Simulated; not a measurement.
Input

```yaml
crystal:
  lattice:
    - [3.6535431712, 0.0, 0.0]
    - [-1.8267715856, 3.1640612001, 0.0]
    - [0.0, 0.0, 5.6988610241]
  atoms:
    - { symbol: "Y", position: [0.3333333333, 0.6666666667, 0.25] }
    - { symbol: "Y", position: [0.6666666667, 0.3333333333, 0.75] }
hamiltonian:
  xc: pbe
  pseudopotentials:
    kind: paw
    paw:
      "Y": "pseudopotentials/Y.paw"
basis:
  ecutwfc: 420
  fft_grid_basis: typed
kpoints:
  mp_grid: { grid: [16, 16, 9], shift: [0, 0, 0] }
magnetization:
  spin_polarized: false
scf:
  occupations: { method: fermi_dirac, width: 0.1 }
```

Output

```
Engine: dft, x86_64-unknown-linux-gnu
Pseudopotentials: kind: paw
Pseudopotential: Y, paw, valence charge 11, recommended cutoff 420 eV (normal) 
Functional definition: PBE
  parameter kappa = 0.804
  parameter beta = 0.06672455060314922
  exchange = pbe_x(kappa = kappa, mu = beta*pi^2/3)
  correlation = pbe_c(beta = beta)
Crystal: 2 atoms, lattice volume = 65.879 Å³
Basis set: ecut = 420 eV, 1255 PW (Γ)
Bands: 15, of which v1, the nominal top of the filled ones, is band 11 counted from 1 (10 counted from 0)
Symmetry: 24 space group operations
Space group: P63/mmc (ITA 194), of the structure as read, at distance tolerance 4.0e-5 Å
k-points: 150 of 2304
Non-local potential: Y, projectors of the file, l = 0: 3, l = 1: 2, l = 2: 2, l = 3: 1
PAW form: soft (Blöchl's): semilocal exchange-correlation on the pseudo side does not see the compensation charge
PAW one-centre angular grid: Y, 590 points (default); XC on 64 Gauss nodes
Initial density: superposition of atomic densities (neutral atoms: chi_scale 0, normalization atom), corrected by the library's trained network
Initial wavefunctions: pseudopotential atomic-orbital guess
Functional: x = pbe(κ = 0.804, μ = 0.2195149727645171), c = pbe(β = 0.06672455060314922)
SCF iter   1: F=—  HF=-7697.398878 eV  |F-HF|=—  |Δ(HF+E_count)|=         —  Δρ=1.59e-3  dr2=1.31e-3  ethr=1.77e-3  ⟨swp⟩=4.3  Hψ=9792  notcnv=0
SCF iter   2: F=—  HF=-7697.399369 eV  |F-HF|=—  |Δ(HF+E_count)|=   4.91e-4  Δρ=1.04e-3  dr2=5.41e-4  ethr=5.93e-6  ⟨swp⟩=2.2  Hψ=5128  notcnv=0
SCF iter   3: F=—  HF=-7697.399736 eV  |F-HF|=—  |Δ(HF+E_count)|=   3.67e-4  Δρ=2.36e-4  dr2=4.78e-5  ethr=2.46e-6  ⟨swp⟩=2.2  Hψ=2954  notcnv=0
SCF iter   4: F=—  HF=-7697.399723 eV  |F-HF|=—  |Δ(HF+E_count)|=   1.29e-5  Δρ=1.37e-4  dr2=8.52e-6  ethr=2.17e-7  ⟨swp⟩=2.5  Hψ=3412  notcnv=0
iter 5 did not close the SCF: its close was put off for the readings that it lacked (scf_convergence_deferred on its scf_iter line)
SCF iter   5: F=-7697.399723 eV  HF=-7697.399723 eV  |F-HF|=2.99e-8  |Δ(HF+E_count)|=   1.33e-7  Δρ=1.14e-5  dr2=4.27e-8  ethr=3.87e-8  ⟨swp⟩=2.0  Hψ=3618  notcnv=0
SCF iter   6: F=-7697.399723 eV  HF=-7697.399723 eV  |F-HF|=4.46e-9  |Δ(HF+E_count)|=   3.65e-8  Δρ=3.79e-6  dr2=7.19e-9  ethr=1.94e-10  ⟨swp⟩=1.0  Hψ=6872  notcnv=0
SCF 1 converged in 6 iterations: F = -7697.399723 eV  dr2 = 7.19e-9
SCF converged after 6 iterations
Free energy (F): -7697.399723 eV
Harris-Foulkes:  -7697.399723 eV  (|F-HF|=4.46e-9)
Internal energy: -7697.278003 eV  (E = F + TS)
E sigma→0 (E₀):  -7697.338863 eV
Entropy (-TS):   -0.121720 eV (-60.860 meV/atom)
Fermi energy:    9.298440 eV
--- Per-component energies (eV) ---
  E_band       = -244.474283
  E_kinetic    = 608.809193
  E_local      = -1230.955621  (includes V_loc(G=0)·N_el)
  E_nonlocal   = 100.231367
  E_hartree    = 390.418094
  E_xc         = -345.701539
  E_vxc        = -396.840313  (∫ρ·V_xc dr)
  E_paw        = -5650.715734  (= ΣΔE_a)
  E_vpaw       = -106.552359  (= ΣTr[D̂ρ^β])
  E_aug_tail   = 0.000007  (compensation charges beyond the density's cutoff)
  E_ewald      = -1569.363770
  E_smearing   = -0.121720  (= −TS)
  E_closure    = -0.000000  (closes the sum)
  Σ components = -7697.399723   (vs F -7697.399723, Δ=0.00e0)
```

The run behind this (2 atoms in its input) took 7.2 s on one thread (processor not recorded). The program was a development build.
